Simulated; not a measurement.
Input

```yaml
crystal:
  lattice:
    - [0.0, 2.7875240904, 2.7875240904]
    - [2.7875240904, 0.0, 2.7875240904]
    - [2.7875240904, 2.7875240904, 0.0]
  atoms:
    - { symbol: Mo, position: [0.125, 0.125, 0.125] }
    - { symbol: Mo, position: [0.875, 0.875, 0.875] }
hamiltonian:
  xc: r2scan
  pseudopotentials:
    kind: paw
    paw:
      Mo: "pseudopotentials/Mo.paw"
basis:
  ecutwfc: 500
  fft_grid_basis: typed
kpoints:
  mp_grid: { grid: [11, 11, 11], shift: [0, 0, 0] }
magnetization:
  spin_polarized: false
scf:
  occupations: { method: fermi_dirac, width: 0.1 }
  lower_state_search: "off"
output:
  stress: true
  write_density: true
  write_potential: true
  elf: true
  volumetric_format: npy
```

Terminal output

```
Engine: dft, x86_64-unknown-linux-gnu
Pseudopotentials: kind: paw
Pseudopotential: Mo, paw, valence charge 14, recommended cutoff 500 eV (meta_gga) 
Functional definition: r2SCAN
  parameter k0 = 0.174
  parameter k1 = 0.065
  parameter a1 = 4.9479
  exchange = r2scan_x(k0 = k0, k1 = k1, a1 = a1)
  correlation = r2scan_c
Crystal: 2 atoms, lattice volume = 43.320 Å³
Basis set: ecut = 500 eV, 1067 PW (Γ), exchange–correlation on 120×120×120 points (64 copies of the dense FFT grid, shifted against one another)
Bands: 18, of which v1, the nominal top of the filled ones, is band 14 counted from 1 (13 counted from 0)
Symmetry: 48 space group operations
Space group: Fd-3m (ITA 227), of the structure as read, at distance tolerance 3.5e-5 Å
k-points: 56 of 1331
Non-local potential: Mo, projectors of the file, l = 0: 3, l = 1: 2, l = 2: 2, l = 3: 1
PAW form: soft (Blöchl's): semilocal exchange-correlation on the pseudo side does not see the compensation charge
PAW frozen core: Mo, regenerated for the run's functional (the file was generated under x = pbe(κ = 0.804, μ = 0.2195149727645171), c = pbe(β = 0.06672455060314922))
PAW one-centre angular grid: Mo, 590 points (default); XC on 160 Gauss nodes
Initial density: superposition of atomic densities (neutral atoms: chi_scale 0, normalization atom), corrected by the library's trained network
Initial wavefunctions: pseudopotential atomic-orbital guess
Functional: x = r2scan, c = r2scan; τ floored in thin density (d = 2e-4 eV/Å³)
SCF iter   1: F=-9930.512611 eV  HF=-9930.507162 eV  |F-HF|=5.45e-3  |Δ(HF+E_count)|=         —  Δρ=8.70e-3  dr2=1.14e-2  dr2_τ=3.02e-2  ethr=1.77e-3  ⟨swp⟩=5.1  Hψ=4801  notcnv=0
SCF iter   2: F=-9930.514253 eV  HF=-9930.513978 eV  |F-HF|=2.75e-4  |Δ(HF+E_count)|=   6.82e-3  Δρ=4.85e-3  dr2=4.51e-3  dr2_τ=2.09e-4  ethr=4.07e-5  ⟨swp⟩=2.0  Hψ=1864  notcnv=0
SCF iter   3: F=-9930.514633 eV  HF=-9930.514425 eV  |F-HF|=2.08e-4  |Δ(HF+E_count)|=   4.47e-4  Δρ=8.47e-4  dr2=2.75e-4  dr2_τ=7.36e-5  ethr=1.61e-5  ⟨swp⟩=2.4  Hψ=1528  notcnv=0
SCF iter   4: F=-9930.514670 eV  HF=-9930.514666 eV  |F-HF|=4.22e-6  |Δ(HF+E_count)|=   2.41e-4  Δρ=2.87e-4  dr2=5.85e-5  dr2_τ=2.55e-6  ethr=9.83e-7  ⟨swp⟩=2.1  Hψ=1620  notcnv=0
SCF iter   5: F=-9930.514689 eV  HF=-9930.514687 eV  |F-HF|=1.84e-6  |Δ(HF+E_count)|=   2.11e-5  Δρ=6.22e-5  dr2=1.10e-6  dr2_τ=1.91e-7  ethr=2.09e-7  ⟨swp⟩=2.1  Hψ=1395  notcnv=0
SCF iter   6: F=-9930.514690 eV  HF=-9930.514689 eV  |F-HF|=2.26e-7  |Δ(HF+E_count)|=   1.98e-6  Δρ=1.77e-5  dr2=8.86e-8  dr2_τ=1.79e-8  ethr=3.57e-10  ⟨swp⟩=5.9  Hψ=6612  notcnv=0
SCF 1 converged in 6 iterations: F = -9930.514690 eV  dr2 = 8.86e-8
SCF converged after 6 iterations
Free energy (F): -9930.514690 eV
Harris-Foulkes:  -9930.514689 eV  (|F-HF|=2.26e-7)
Internal energy: -9930.435464 eV  (E = F + TS)
E sigma→0 (E₀):  -9930.475077 eV
Entropy (-TS):   -0.079226 eV (-39.613 meV/atom)
Fermi energy:    13.712243 eV
--- Per-component energies (eV) ---
  E_band       = -313.152208
  E_kinetic    = 886.183166
  E_local      = -2459.138572  (includes V_loc(G=0)·N_el)
  E_nonlocal   = 295.680020
  E_hartree    = 867.050208
  E_xc         = -354.372336
  E_vxc        = -509.344048  (∫ρ·V_xc dr)
  E_paw        = -6438.365398  (= ΣΔE_a)
  E_vpaw       = -294.956385  (= ΣTr[D̂ρ^β])
  E_aug_tail   = 0.000008  (compensation charges beyond the density's cutoff)
  E_vtau       = 34.321817  (kinetic-family band-sum trace: ∫τ·v_τ [+ j·A + Jᵃ·Aᵃ] dr)
  E_ewald      = -2727.030153
  E_core_change = -0.442407  (= ΣΔE_core)
  E_smearing   = -0.079226  (= −TS)
  E_closure    = 0.000000  (closes the sum)
  Σ components = -9930.514690   (vs F -9930.514690, Δ=0.00e0)
--- Stress (GPa, compression-positive) ---
        4.931648      -0.000000       0.000000
       -0.000000       4.931648      -0.000000
       -0.000000       0.000000       4.931648
  P = ⅓ Tr σ = 4.9316 GPa (49.316 kbar)
--- Band table (eV; the first three rows and the last of 56) ---
  k-point 0: bands = ["-48.7153", "-47.8059", "-22.4512", "-22.4512", "-22.4512", "-21.0770", "-21.0770", "-21.0770", "8.6045", "11.1942", "11.1942", "12.1683", "12.1683", "12.1683", "15.1720", "15.1720", "15.1720", "18.6512"]
  k-point 1: bands = ["-48.7021", "-47.8203", "-22.4655", "-22.4655", "-22.4502", "-21.0772", "-21.0611", "-21.0611", "8.7675", "11.1061", "11.1061", "12.1581", "12.3251", "12.3251", "14.9499", "15.1385", "15.1385", "18.6283"]
  k-point 2: bands = ["-48.6644", "-47.8612", "-22.5026", "-22.5026", "-22.4484", "-21.0768", "-21.0201", "-21.0201", "9.2251", "10.9934", "10.9934", "12.1533", "12.5683", "12.5683", "14.3972", "15.1253", "15.1253", "18.5482"]
  k-point 55: bands = ["-48.3128", "-48.2282", "-22.7994", "-22.7603", "-21.8560", "-21.6553", "-20.7410", "-20.7061", "10.0900", "10.2515", "12.2181", "12.6735", "13.3801", "13.7997", "13.9930", "14.1771", "18.0091", "18.3633"]
```

Launched by

```sh
dft run input.yaml --threads 1 --pin off --max-ram 3584MiB --backend cpu --events-out ev --progress --plain --runs-dir out
```

On 1 thread of Intel(R) Xeon(R) Platinum 8259CL CPU @ 2.50GHz (Skylake/Cascade Lake) (shared host) this took about 13 s of wall time and 11 s of CPU time.
